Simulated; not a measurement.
Be2Si: from a trial structure to a relaxed crystal

Method: DFT PBE, scalar-relativistic, plane waves, PAW. Cutoff 420 eV, Γ-centred k mesh, Gaussian smearing, no spin polarisation in the final step.

Be2Si was placed on the marcasite structure type (Pnnm, No. 58), with Si in place of Fe, Be in place of S, at a guessed volume.

```
Be Si
1.0
     3.89331    0.00000    0.00000
     0.00000    4.75176    0.00000
     0.00000    0.00000    2.96637
Be Si
4 2
Direct
  0.20040 0.37870 0.00000
  0.79960 0.62130 0.00000
  0.70040 0.12130 0.50000
  0.29960 0.87870 0.50000
  0.00000 0.00000 0.00000
  0.50000 0.50000 0.50000
```

Cell and atoms relax at zero pressure; the relaxation can't lower the symmetry of the start. After a coarse first stage the cell is made exact in the group found at 0.06 Å.

Formation energies are uncorrected and refer to the elements' standard structures at the same level.

**Question.** Describe the relaxed structure.

**Answer.** It ends in Fm-3m (No. 225). The result has the fluorite structure. Conventional cell: a = 5.284 Å. Around Be lie 4 Si at 2.29 Å and 6 Be at 2.64 Å; Si is coordinated by 8 Be at 2.29 Å.

```
Be Si
1.0
     0.00000    2.64188    2.64188
     2.64188    0.00000    2.64188
     2.64188    2.64188    0.00000
Be Si
2 1
Cartesian
  3.9628 3.9628 3.9628
  1.3209 1.3209 1.3209
  0.0000 0.0000 0.0000
```

**Question.** What are its volume, energy, density and gap?

**Answer.** The volume per atom is 12.29 Å³ and the density is 2.08 g/cm³. The energy over the elements is 0.24 eV/atom and the gap on the 18×18×18 mesh is 0 eV (a metal).

The final run used a 18×18×18 mesh on its 3-atom cell and 0.10 eV smearing. The k mesh leaves about 4 meV/atom of noise in metals. Symmetry constrained the relaxation, so the result can be a saddle point.

Cost: 7 runs of about 9.4 core-minutes in all, on Intel Xeon Platinum 8488C (Sapphire Rapids) (shared hosts).